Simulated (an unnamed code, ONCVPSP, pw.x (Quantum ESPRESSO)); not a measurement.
From atom to crystal: ONCV potential for tungsten (W)

* Element: W (Z = 74)
* Generator: ONCVPSP 4.0.1.1 (patched build)
* Type: optimised norm-conserving Vanderbilt (ONCV)
* Functional: PBE
* Relativity: scalar-relativistic
* Frozen core: [Kr] 4d10 4f14
* Valence charge: 14
* Reference configuration: 5s2 5p6 5d4 6s2
* Partial waves: 5s+6s: rc 1.65 bohr, ncon 4, nbas 7, qcut 8.5 1/bohr, 2 projectors; 5p: rc 1.55 bohr, ncon 4, nbas 9, qcut 7.6 1/bohr, 2 projectors, debl 1.1 Ha; 5d: rc 2.00 bohr, ncon 4, nbas 9, qcut 9.4 1/bohr, 2 projectors, debl 1.3 Ha
* Local potential: polynomial inside 1.35 bohr (lpopt 5, dvloc0 1 Ha)
* Core correction: polynomial model core, fcfact 0.4

In the p channel the program set the typed energies aside and used -1.588, 0.250 Ha.

Atomic tests: cutoffs needed: 24 Ha and 28 Ha (the cutoffs (Ha) at which the residual kinetic energy of the hardest occupied pseudo-wave falls to 1 and 0.1 mHa per electron); ghost test: no bound ghost flagged; GHOST(+) flagged for s at 306.7 eV; configuration tests: 1 of 4 tests not solved or not reliable.

Crystal test: bcc W in pw.x 7.5, no spin, 14³ k-points, Fermi–Dirac smearing 0.01 Ry, cutoffs 65/260 Ry. The reference is all-electron LAPW (unnamed code) with the same functional, mesh and smearing; V0 and B0 come from Birch–Murnaghan fits to the pressures at five volumes. Errors are pseudo minus all-electron; Δ is the rms difference of the E(V) curves that follow from these fits, minima aligned, over ±6 % about the mean V0. Mesh and smearing are coarse, so the numbers serve the comparison and aren't converged zero-temperature values; the lattice is a test structure that the element need not adopt.

| V (Å³/atom) | P all-electron (GPa) | P pseudo (GPa) |
| --- | --- | --- |
| 15.323 | 17.51 | 13.59 |
| 15.727 | 8.35 | 4.80 |
| 16.130 | 0.30 | -2.92 |
| 16.533 | -6.79 | -9.70 |
| 16.936 | -13.02 | -15.67 |

All-electron: a0 = 3.184 Å (V0 = 16.15 Å³/atom), B0 = 300.6 GPa.

Pseudopotential: mean pressure error (GPa): -3.25; a0 (Å): 3.173; a0 error (%): -0.36; B0 error (%): +0.2; Δ (meV/atom): 11.5. Atomic configuration tests: 1 of 4 tests not solved or not reliable.

Task: At the middle volume, how do free energy and pressure move when the wave cutoff is lowered (ecutrho kept at four times it)?

Result:

```csv
cutoff (Ry),shift of F (meV/atom),shift of P (GPa)
29,+4030.9,-101.41
39,+827.6,-39.31
52,+34.8,-4.00
```

The run at the middle volume (104 k-points, 8 iterations) took about 13 s on one core of a shared host (Intel(R) Xeon(R) 6975P-C, 192 threads, 756 GiB, load 78).
